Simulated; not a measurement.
# zigzag graphene nanoribbon (N = 5, H/H2 edges): bands by functional and under strain, part 2 of 4

Wanted: the relaxed geometry and the bands of the zigzag graphene nanoribbon (N = 5, H/H2 edges).

DFT PBE, plane waves, PAW; relaxation of a wire's period (the session's first sound run).

So far. Step 2 (Relaxation of atoms and period): The cell's length comes to 2.484 Å with an absolute moment of 1.47 μB a cell.

## Step 3: Bands of the perfect wire

This step: DFT PBE, plane waves, PAW; bands of a perfect wire.

At the relaxed period the bands are computed along the axis; those that cross an energy going forward count the channels that a perfect wire would open there.

input.yaml

```yaml
crystal:
  lattice:
    - [17.96, 0.0, 0.0]
    - [0.0, 8.76, 0.0]
    - [0.0, 0.0, 2.4841459918]
  atoms:
    - { symbol: H, position: [0.193169007, 0.5, 0.0] }
    - { symbol: C, position: [0.253993562, 0.5, 0.0], spin: 0.17 }
    - { symbol: C, position: [0.411354452, 0.5, 0.0], spin: -0.06 }
    - { symbol: C, position: [0.490612964, 0.5, 0.0], spin: 0.14 }
    - { symbol: C, position: [0.649570081, 0.5, 0.0], spin: -0.09 }
    - { symbol: C, position: [0.726644822, 0.5, 0.0], spin: 0.34 }
    - { symbol: C, position: [0.291806666, 0.5, 0.5], spin: -0.08 }
    - { symbol: C, position: [0.371972486, 0.5, 0.5], spin: 0.15 }
    - { symbol: C, position: [0.530410973, 0.5, 0.5], spin: -0.07 }
    - { symbol: C, position: [0.609019385, 0.5, 0.5], spin: 0.21 }
    - { symbol: C, position: [0.770905454, 0.5, 0.5] }
    - { symbol: H, position: [0.809902591, 0.59912909, 0.5], spin: 0.06 }
    - { symbol: H, position: [0.809902591, 0.40087091, 0.5], spin: 0.06 }
magnetization:
  spin_polarized: true
kpoints:
  mp_grid: { grid: [1, 1, 33] }
  band_path: { path: ["Γ", Z], npoints: 50 }
scf:
  occupations: { method: fermi_dirac, width: 0.05 }
hamiltonian:
  xc: pbe
output:
  dos: { e_range: [-5, 4] }
  write_potential: true
  write_density: true
  volumetric_format: npy
  elf: true
```

Started as:

```bash
$ dft run input.yaml --threads 4 --pin off --max-ram 16384MiB --backend cpu --events-out ev --progress --plain --runs-dir out
```

Numbers of over 12 decimals in the logs are rounded to 6 here.

The program printed:

```text
[...]
Crystal: 13 atoms, lattice volume = 390.830 Å³
Basis set: ecut = 420 eV, 7609 PW (Γ)
Bands: 36, of which v1, the nominal top of the filled ones, is band 22 counted from 1 (21 counted from 0)
Symmetry: 4 space group operations
[...]
k-points: 17 of 33
[...]
Starting moments: Σ|m| = 1.43 μB on 11 of 13 sites
[...]
SCF iter   1: F=—  HF=-2563.497588 eV  |F-HF|=—  |Δ(HF+E_count)|=         —  Δρ=3.52e-2 (↑3.29e-2 ↓3.52e-2)  dr2=2.01e1  dr2_m=2.59e-2  M=0.324 μB ∫|m|=0.568 μB  β_m=0.30  ethr=3.10e-3  ⟨swp⟩=7.6  Hψ=6694  notcnv=0  defer=78
[...]
SCF iter   2: F=—  HF=-2559.094809 eV  |F-HF|=—  |Δ(HF+E_count)|=    4.40e0  Δρ=2.25e-2 (↑2.16e-2 ↓2.25e-2)  dr2=8.15e0  dr2_m=2.01e-2  M=0.618 μB ∫|m|=0.818 μB  β_m=0.30  ethr=3.10e-3  ⟨swp⟩=2.9  Hψ=2467  notcnv=0  defer=290
spin-set hold released at iteration 2 (site moments show no strong build): the magnetisation degrees of freedom join the quasi-Newton model from the next iteration; the mixer history was kept
SCF iter   3: F=—  HF=-2556.166170 eV  |F-HF|=—  |Δ(HF+E_count)|=    2.93e0  Δρ=8.13e-3 (↑8.13e-3 ↓6.77e-3)  dr2=9.97e-1  dr2_m=1.78e-2  M=0.731 μB ∫|m|=0.931 μB  β_m=0.30  ethr=3.10e-3  ⟨swp⟩=4.0  Hψ=3205  notcnv=0  defer=314
[...]
SCF iter  17: F=-2556.275793 eV  HF=-2556.275793 eV  |F-HF|=2.84e-10  |Δ(HF+E_count)|=   3.78e-9  Δρ=2.97e-7 (↑2.97e-7 ↓2.63e-7)  dr2=6.83e-10  dr2_m=1.59e-10  M=0.995 μB ∫|m|=1.468 μB  ethr=1.48e-12  ⟨swp⟩=4.5  Hψ=3950  notcnv=0
SCF 1 converged in 17 iterations: F = -2556.275793 eV  dr2 = 6.83e-10
[...]
WARN: The output density's exchange-correlation potential varies sharply where the density is thin. Do not read a vacuum level from v_tot or v_xc, or from such a field of the output density. On a cell that repeats whose density bears no net charge and no dipole along the vacuum's axis use v_es (v_loc + v_h of the components); under efield.dipole_correction with no amplitude use v_es + v_field, which holds any externa [...]
NSCF: frozen V_eff on 51 k-points
SCF converged after 17 iterations
Magnetization: 0.9953 μB (21.9977 up, 21.0023 down)
Absolute magnetization: 1.4678 μB (∫|ρ↑−ρ↓|, with the PAW one-centre terms)
[...]
Per-site moments (μB) at R_I (Å): [(-0.0025049, 0.450619), (0.064249, 0.450619), (-0.024181, 0.587187), (0.056010, 0.587187), (-0.033500, 0.571008), (0.132976, 0.571008), (-0.029784, 0.583939), (0.058137, 0.589604), (-0.027254, 0.582370), (0.081992, 0.582370), (-0.00963833, 0.460194), (0.024767, 0.460194), (0.024767, 0.460194)]
Free energy (F): -2556.275793 eV
[...]
Internal energy: -2556.274315 eV  (E = F + TS)
E sigma→0 (E₀):  -2556.275054 eV
Entropy (-TS):   -0.001478 eV (-0.114 meV/atom)
Fermi energy:    -1.097320 eV
[...]
--- Band table (eV; the first three rows and the last of 34) ---
  k-point 0 ↑: bands = [... 18 lower, -4.6226, -4.5365, -4.2644, -1.5472, 1.1093, 1.6867, 1.8582, 2.0644, ... 10 higher]
  k-point 1 ↑: bands = [... 18 lower, -4.6431, -4.5189, -4.3323, -1.5404, 1.1285, 1.6860, 1.8786, 2.0856, ... 10 higher]
  k-point 2 ↑: bands = [... 18 lower, -4.7139, -4.5233, -4.4666, -1.5208, 1.1861, 1.6820, 1.9397, 2.1491, ... 10 higher]
  k-point 16 ↓: bands = [... 18 lower, -3.6124, -3.4426, -3.3716, -0.8626, 0.9283, 1.0966, 1.3988, 1.8206, ... 10 higher]
```

Wall time 58 s (4 threads of Arm Neoverse V1, shared host); peak memory 1.1 GiB; 3.8 min of CPU time.

In the SCF lines HF is the Harris–Foulkes energy and dr2 the Hartree energy of the density residual, in eV; the loop may stop once dr2 is under the threshold and the program's other checks hold. Hψ counts applications of the Hamiltonian.

This step gave:

```yaml
band_gap: 0.471 eV
```

Electronic bands along the path, in eV, zero at the Fermi level:

```
  point  up 21  up 22  up 23  up 24  down 21  down 22  down 23  down 24
      Γ  -3.17  -0.45   2.21   2.78    -3.12     0.29     2.36     2.99
halfway  -2.35  -0.24   2.20   3.49    -2.09     0.52     2.50     3.64
      Z  -2.49  -0.63   1.87   1.89    -2.32     0.23     2.06     2.15
```

Spin density in the ca plane at fractional y = 0.500, with atoms of H and C within 0.2 Å of it.

Ten even steps from '0' (-0.03 e/Å³) to '9' (0.11 e/Å³), each cell a mean:
```
2222222222222
2222222222222
2222222222222
2222222222222
2222111111222
2221100001122
9622211112226
1112222222211
0011223322110
2222235532222
2222211112222
3322110011223
4322222222223
1112222222211
1112224422211
2222223322222
2221110011122
7522111111225
3222222222222
1112222222211
2222222222222
2222222222222
2222222222222
2222222222222
```
Columns run along c (2.5 Å), rows up along a (18.0 Å). Atoms in or near the plane, at fractional coordinates: H at (0.00, 0.19), C at (0.00, 0.25), C at (0.00, 0.41), C at (0.00, 0.49), C at (0.00, 0.65), C at (0.00, 0.73), C at (0.50, 0.29), C at (0.50, 0.37), C at (0.50, 0.53), C at (0.50, 0.61), C at (0.50, 0.77).

Valence density in the ca plane at fractional y = 0.500, with atoms of H and C within 0.2 Å of it. It is the smooth field of the valence electrons, not physical close to the nuclei.

Ten even steps from '0' (0.0 e/Å³) to '9' (2.2 e/Å³), each cell a mean:
```
0000000000000
0000000000000
0000000000000
0000000000000
0011244442110
4456788887654
8876433334678
9863210012368
8887665566788
2234688886432
1123579975321
6677887788776
9864321123468
9864321123468
6778887788877
1123578875321
2234678876432
7888776677888
9753211112357
5421000000124
0000000000000
0000000000000
0000000000000
0000000000000
```
Columns run along c (2.5 Å), rows up along a (18.0 Å). Atoms in or near the plane, at fractional coordinates: H at (0.00, 0.19), C at (0.00, 0.25), C at (0.00, 0.41), C at (0.00, 0.49), C at (0.00, 0.65), C at (0.00, 0.73), C at (0.50, 0.29), C at (0.50, 0.37), C at (0.50, 0.53), C at (0.50, 0.61), C at (0.50, 0.77).

ELF in the ca plane at fractional y = 0.500, with atoms of H and C within 0.2 Å of it. It is the smooth field of the valence electrons, not physical close to the nuclei.

Ten even steps from '_' (0.0) to '@' (1.0), each cell a mean:
```
__________________________
__________________________
__________________________
______..::::::::::::..____
__..::--++++++++++++--::..
==++##%%##==....==##%%##++
..--++####++====++####++--
######++--..____..--++####
..--**%%%%**====**%%%%**--
----++****==----==****++--
....--==************==--..
--++%%%%%%++::::++%%%%%%++
====++**++--::::--++**++==
++++****==--::::--==****++
--==##%%%%**----**%%%%##==
..::--++****++++****++--::
::--==****++====++****==--
..--##%%%%**====**%%%%##--
########==::....::==######
@@@@@@@@**..____..**@@@@@@
@@@@%%**::________::**%%@@
--::..________________..::
__________________________
__________________________
```
Columns run along c (2.5 Å), rows up along a (18.0 Å). Atoms in or near the plane, at fractional coordinates: H at (0.00, 0.19), C at (0.00, 0.25), C at (0.00, 0.41), C at (0.00, 0.49), C at (0.00, 0.65), C at (0.00, 0.73), C at (0.50, 0.29), C at (0.50, 0.37), C at (0.50, 0.53), C at (0.50, 0.61), C at (0.50, 0.77).

The gap is 0.471 eV, with an absolute moment of 1.47 μB a cell.

## Step 4: Another level of theory, k-mesh 1×1×25

This step: DFT LDA, plane waves, PAW; bands of a perfect wire at the PBE geometry.

The atoms stay at the PBE geometry and the functional changes. At fixed atoms LDA and the gradient-corrected functionals usually give like bands; this run checks that. Against the first PBE run of this kind, the mesh along the wire has 25 points against 33.

input.yaml: that of step 3 with these lines changed.

```diff
@@ -22,3 +22,3 @@
 kpoints:
-  mp_grid: { grid: [1, 1, 33] }
+  mp_grid: { grid: [1, 1, 25] }
   band_path: { path: ["Γ", Z], npoints: 50 }
@@ -27,8 +27,2 @@
 hamiltonian:
-  xc: pbe
-output:
-  dos: { e_range: [-5, 4] }
-  write_potential: true
-  write_density: true
-  volumetric_format: npy
-  elf: true
+  xc: lda
```

The program printed:

```text
[...]
Crystal: 13 atoms, lattice volume = 390.830 Å³
Basis set: ecut = 420 eV, 7609 PW (Γ)
Bands: 36, of which v1, the nominal top of the filled ones, is band 22 counted from 1 (21 counted from 0)
Symmetry: 4 space group operations
[...]
k-points: 13 of 25
[...]
Starting moments: Σ|m| = 1.43 μB on 11 of 13 sites
[...]
SCF iter   1: F=—  HF=-2483.128203 eV  |F-HF|=—  |Δ(HF+E_count)|=         —  Δρ=3.58e-2 (↑3.34e-2 ↓3.58e-2)  dr2=2.09e1  dr2_m=2.91e-2  M=0.260 μB ∫|m|=0.467 μB  β_m=0.30  ethr=3.10e-3  ⟨swp⟩=7.7  Hψ=5133  notcnv=0  defer=75
[...]
SCF iter  18: F=-2475.263055 eV  HF=-2475.263055 eV  |F-HF|=1.02e-10  |Δ(HF+E_count)|=   4.42e-9  Δρ=1.57e-7 (↑1.21e-7 ↓1.57e-7)  dr2=2.11e-10  dr2_m=4.39e-11  M=0.947 μB ∫|m|=1.209 μB  ethr=1.02e-12  ⟨swp⟩=2.8  Hψ=2986  notcnv=0
SCF 1 converged in 18 iterations: F = -2475.263055 eV  dr2 = 2.11e-10
[...]
SCF converged after 18 iterations
Magnetization: 0.9470 μB (21.9735 up, 21.0265 down)
Absolute magnetization: 1.2090 μB (∫|ρ↑−ρ↓|, with the PAW one-centre terms)
[...]
Per-site moments (μB) at R_I (Å): [(-0.00143518, 0.450619), (0.056215, 0.450619), (-0.014460, 0.587187), (0.047567, 0.587187), (-0.020255, 0.571008), (0.115224, 0.571008), (-0.018115, 0.583939), (0.049548, 0.589604), (-0.016310, 0.582370), (0.070220, 0.582370), (-0.00633924, 0.460194), (0.022283, 0.460194), (0.022283, 0.460194)]
Free energy (F): -2475.263055 eV
[...]
Internal energy: -2475.252517 eV  (E = F + TS)
E sigma→0 (E₀):  -2475.257786 eV
Entropy (-TS):   -0.010538 eV (-0.811 meV/atom)
Fermi energy:    -1.340456 eV
[...]
--- Band table (eV; the first three rows and the last of 26) ---
  k-point 0 ↑: bands = [... 18 lower, -4.8276, -4.7421, -4.5277, -1.6737, 1.0327, 1.4516, 1.8317, 2.0164, ... 10 higher]
  k-point 1 ↑: bands = [... 18 lower, -4.8651, -4.7113, -4.6420, -1.6614, 1.0658, 1.4504, 1.8667, 2.0528, ... 10 higher]
  k-point 2 ↑: bands = [... 18 lower, -5.0220, -4.9242, -4.6197, -1.6265, 1.1646, 1.4415, 1.9715, 2.1614, ... 10 higher]
  k-point 12 ↓: bands = [... 18 lower, -3.9372, -3.6946, -3.5722, -1.2222, 0.5891, 0.7798, 1.0306, 1.5867, ... 10 higher]
```

Elapsed: 47 s, on 4 threads; peak memory 1.1 GiB.

This step gave:

```
energy at zero smearing : -2475.2578 eV
total moment            : 0.9470 μB
absolute moment         : 1.209 μB
band gap                : 0.228 eV
```

Electronic bands along the path, in eV, zero at the Fermi level:

```
  point  up 21  up 22  up 23  up 24  down 21  down 22  down 23  down 24
      Γ  -3.19  -0.33   2.37   2.79    -3.11     0.13     2.44     2.95
halfway  -2.30  -0.11   2.23   3.61    -2.11     0.36     2.45     3.69
      Z  -2.44  -0.42   1.81   1.87    -2.31     0.12     2.01     2.03
```

Site moment by atom:

```
atom  site moment (μB)
  H1            -0.001
  C2             0.056
  C3            -0.014
  C4             0.048
  C5            -0.020
  C6             0.115
  C7            -0.018
  C8             0.050
  C9            -0.016
 C10             0.070
 C11            -0.006
 H12             0.022
 H13             0.022
```

The gap is 0.228 eV, against 0.471 eV under PBE at the relaxed period, with an absolute moment of 1.21 μB a cell.

## Step 5: Another level of theory, k-mesh 1×1×25 (run 2)

This step: DFT PBEsol, plane waves, PAW; bands of a perfect wire at the PBE geometry.

The atoms stay at the PBE geometry and the functional changes. At fixed atoms LDA and the gradient-corrected functionals usually give like bands; this run checks that. Against the first PBE run of this kind, the mesh along the wire has 25 points against 33.

input.yaml: that of step 4 with these lines changed.

```diff
@@ -27,2 +27,2 @@
 hamiltonian:
-  xc: lda
+  xc: pbesol
```

The program printed:

```text
[...]
Crystal: 13 atoms, lattice volume = 390.830 Å³
Basis set: ecut = 420 eV, 7609 PW (Γ)
Bands: 36, of which v1, the nominal top of the filled ones, is band 22 counted from 1 (21 counted from 0)
Symmetry: 4 space group operations
[...]
k-points: 13 of 25
[...]
Starting moments: Σ|m| = 1.43 μB on 11 of 13 sites
[...]
k-point 0 ↑: bands = [... 18 lower, -4.6170, -4.5732, -4.2810, -1.5405, 1.1640, 1.6554, 1.9197, 2.1592, ... 10 higher]
  k-point 1 ↑: bands = [... 18 lower, -4.6545, -4.5425, -4.3981, -1.5286, 1.1975, 1.6539, 1.9554, 2.1960, ... 10 higher]
  k-point 2 ↑: bands = [... 18 lower, -4.8049, -4.6955, -4.4511, -1.4949, 1.2978, 1.6441, 2.0620, 2.3062, ... 10 higher]
  k-point 12 ↓: bands = [... 18 lower, -3.7019, -3.4612, -3.3794, -0.9480, 0.8437, 1.0345, 1.2963, 1.8402, ... 10 higher]
[key lines of the parts left out:]
SCF converged after 17 iterations
Magnetization: 0.9888 μB (21.9944 up, 21.0056 down)
Free energy (F): -2512.935947 eV
Fermi energy:    -1.134571 eV
```

The job ended after 44 s (4 threads; peak memory 1.1 GiB).

The gap is 0.377 eV, against 0.471 eV under PBE at the relaxed period, with an absolute moment of 1.39 μB a cell.

## Step 6: Levels at the same atoms, cutoff 500 eV, k-mesh 1×1×25

This step: DFT r2SCAN, plane waves, PAW; bands of a perfect wire at the PBE geometry.

The atoms stay at the PBE geometry and the functional changes. r2SCAN also reads the kinetic-energy density; it often gives larger moments and wider gaps than PBE, at a higher cost. Against the first PBE run of this kind, the cutoff is 500 eV against 420 and the mesh along the wire has 25 points against 33.

input.yaml: that of step 5 with these lines changed.

```diff
@@ -27,2 +27,2 @@
 hamiltonian:
-  xc: pbesol
+  xc: r2scan
```

The program printed:

```text
[...]
Crystal: 13 atoms, lattice volume = 390.830 Å³
Basis set: ecut = 500 eV, 9999 PW (Γ), exchange–correlation on 540×256×80 points (64 copies of the dense FFT grid, shifted against one another)
Bands: 36, of which v1, the nominal top of the filled ones, is band 22 counted from 1 (21 counted from 0)
Symmetry: 4 space group operations
[...]
k-points: 13 of 25
[...]
k-point 0 ↑: bands = [... 18 lower, -4.8739, -4.7821, -4.4709, -1.8498, 1.6256, 1.9443, 2.3427, 2.4992, ... 10 higher]
  k-point 1 ↑: bands = [... 18 lower, -4.9120, -4.7502, -4.5958, -1.8388, 1.6600, 1.9403, 2.3795, 2.5366, ... 10 higher]
  k-point 2 ↑: bands = [... 18 lower, -5.0622, -4.9205, -4.6552, -1.8080, 1.7629, 1.9231, 2.4896, 2.6487, ... 10 higher]
  k-point 12 ↓: bands = [... 18 lower, -3.7677, -3.5149, -3.4908, -0.4561, 1.1315, 1.3425, 1.7004, 2.2182, ... 10 higher]
[key lines of the parts left out:]
SCF converged after 14 iterations
Magnetization: 1.0000 μB (22.0000 up, 21.0000 down)
Free energy (F): -2563.617505 eV
Fermi energy:    -1.062293 eV
```

The job ended after 87 s (4 threads; peak memory 1.8 GiB).

The gap is 1.19 eV, against 0.471 eV under PBE at the relaxed period, with an absolute moment of 2.11 μB a cell.

## Step 7: Another level of theory, k-mesh 1×1×25 (run 3)

This step: DFT PBE, plane waves, PAW; bands of a perfect wire at the PBE geometry.

The same atoms without spin show what the magnetic order does to the bands. Against the first PBE run of this kind, the mesh along the wire has 25 points against 33.

input.yaml

```yaml
crystal:
  lattice:
    - [17.96, 0.0, 0.0]
    - [0.0, 8.76, 0.0]
    - [0.0, 0.0, 2.4841459918]
  atoms:
    - { symbol: H, position: [0.193169007, 0.5, 0.0] }
    - { symbol: C, position: [0.253993562, 0.5, 0.0] }
    - { symbol: C, position: [0.411354452, 0.5, 0.0] }
    - { symbol: C, position: [0.490612964, 0.5, 0.0] }
    - { symbol: C, position: [0.649570081, 0.5, 0.0] }
    - { symbol: C, position: [0.726644822, 0.5, 0.0] }
    - { symbol: C, position: [0.291806666, 0.5, 0.5] }
    - { symbol: C, position: [0.371972486, 0.5, 0.5] }
    - { symbol: C, position: [0.530410973, 0.5, 0.5] }
    - { symbol: C, position: [0.609019385, 0.5, 0.5] }
    - { symbol: C, position: [0.770905454, 0.5, 0.5] }
    - { symbol: H, position: [0.809902591, 0.59912909, 0.5] }
    - { symbol: H, position: [0.809902591, 0.40087091, 0.5] }
kpoints:
  mp_grid: { grid: [1, 1, 25] }
  band_path: { path: ["Γ", Z], npoints: 50 }
scf:
  occupations: { method: fermi_dirac, width: 0.05 }
hamiltonian:
  xc: pbe
```

The program printed:

```text
[...]
Crystal: 13 atoms, lattice volume = 390.830 Å³
Basis set: ecut = 420 eV, 7609 PW (Γ)
Bands: 35, of which v1, the nominal top of the filled ones, is band 22 counted from 1 (21 counted from 0)
Symmetry: 4 space group operations
[...]
k-points: 13 of 25
[...]
--- Band table (eV; the first three rows and the last of 13) ---
  k-point 0: bands = [... 18 lower, -4.6578, -4.4793, -4.3454, -1.2815, 1.1649, 1.7482, 1.9075, 2.0707, ... 9 higher]
  k-point 1: bands = [... 18 lower, -4.6936, -4.4623, -4.4482, -1.2692, 1.1987, 1.7471, 1.9433, 2.1075, ... 9 higher]
  k-point 2: bands = [... 18 lower, -4.8509, -4.7496, -4.3557, -1.2348, 1.2998, 1.7386, 2.0506, 2.2174, ... 9 higher]
  k-point 12: bands = [... 18 lower, -3.8826, -3.6464, -3.4519, -1.2015, 0.7120, 0.8757, 1.1532, 1.6912, ... 9 higher]
[key lines of the parts left out:]
SCF converged after 13 iterations
Free energy (F): -2556.179679 eV
Fermi energy:    -1.161842 eV
```

Elapsed: 19 s, on 4 threads; peak memory 0.82 GiB; 74 s of CPU time.

Bands cross the Fermi level, where there was a gap of 0.471 eV under PBE at the relaxed period.

## Step 8: The series together

Times are for 4 threads of Arm Neoverse V1, shared host. The runs compared:

```
no.         level  band gap (eV)  time  memory (GiB)
  1           LDA          0.228  47 s           1.1
  2        PBEsol          0.377  44 s           1.1
  3        r2SCAN          1.194  87 s           1.8
  4  PBE, no spin              0  19 s          0.82
```

(Part 2 of 4 ends here.)

[Logs are printed without paths, hosts, clocks, repeated set-up lines and the standing remarks that a program may print on its own settings, such as how far it seeks lower states.]

[Hosts, paths, dates, database ids (printed as entryN), source tags and the programs' standing remarks are cut or masked in the printed files.]
